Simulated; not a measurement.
What a trial cell of CdInS₂ relaxes into

Computed with DFT PBE, scalar-relativistic, plane waves, PAW. Cutoff 420 eV, Γ-centred k mesh, Gaussian smearing, no spin polarisation in the final step.

The start puts CdInS₂ on the sites of a reported CsGdS2 cell (P6_3/mmc, No. 194), with Cd in place of Cs, In in place of Gd, at a guessed volume.

```yaml
crystal:
  lattice:
    - [3.74464, 0.00000, 0.00000]
    - [-1.87232, 3.24295, 0.00000]
    - [0.00000, 0.00000, 14.57326]
  atoms:
    - { symbol: Cd, position: [0.33333, 0.66667, 0.25000] }
    - { symbol: Cd, position: [0.66667, 0.33333, 0.75000] }
    - { symbol: In, position: [0.00000, 0.00000, 0.00000] }
    - { symbol: In, position: [0.00000, 0.00000, 0.50000] }
    - { symbol: S, position: [0.33333, 0.66667, 0.59960] }
    - { symbol: S, position: [0.66667, 0.33333, 0.09960] }
    - { symbol: S, position: [0.33333, 0.66667, 0.90040] }
    - { symbol: S, position: [0.66667, 0.33333, 0.40040] }
```

Cell and atoms relax at zero pressure; the relaxation can't lower the symmetry of the start. After a coarse first stage the cell is made exact in the group found at 0.06 Å.

Formation energies are uncorrected and refer to the elements' standard structures at the same level.

**Question.** Describe the relaxed structure.

**Answer.** It keeps P6_3/mmc (No. 194). The result has the site pattern of a MAX phase (211) structure. Conventional cell: a = 3.877 Å, c = 13.387 Å. Cd is coordinated by 6 S at 2.82 Å; around In lie 6 S at 2.77 Å; around S lie 3 In at 2.77 Å and 3 Cd at 2.82 Å.

```
Cd In S
1.0
     3.87734    0.00000    0.00000
    -1.93867    3.35787    0.00000
     0.00000    0.00000   13.38713
Cd In S
2 2 4
Direct
  0.33333 0.66667 0.25000
  0.66667 0.33333 0.75000
  0.00000 0.00000 0.00000
  0.00000 0.00000 0.50000
  0.33333 0.66667 0.62225
  0.66667 0.33333 0.12225
  0.33333 0.66667 0.87775
  0.66667 0.33333 0.37775
```

**Question.** What are its volume, energy, density and gap?

**Answer.** The volume per atom is 21.79 Å³ and the density is 5.55 g/cm³. The energy over the elements is -0.43 eV/atom and the gap on the 12×12×4 mesh is 0 eV (a metal).

The final run used a 12×12×4 mesh on its 8-atom cell and 0.10 eV smearing. For metals, differences of a few meV/atom aren't resolved. Symmetry constrained the relaxation, so the result can be a saddle point. The steps took roughly 4 core-minutes in all.

Hardware for the timed run behind this: 10 threads of Intel Xeon Platinum 8259CL (Skylake/Cascade Lake). The host was shared with other jobs. The program was a development build.
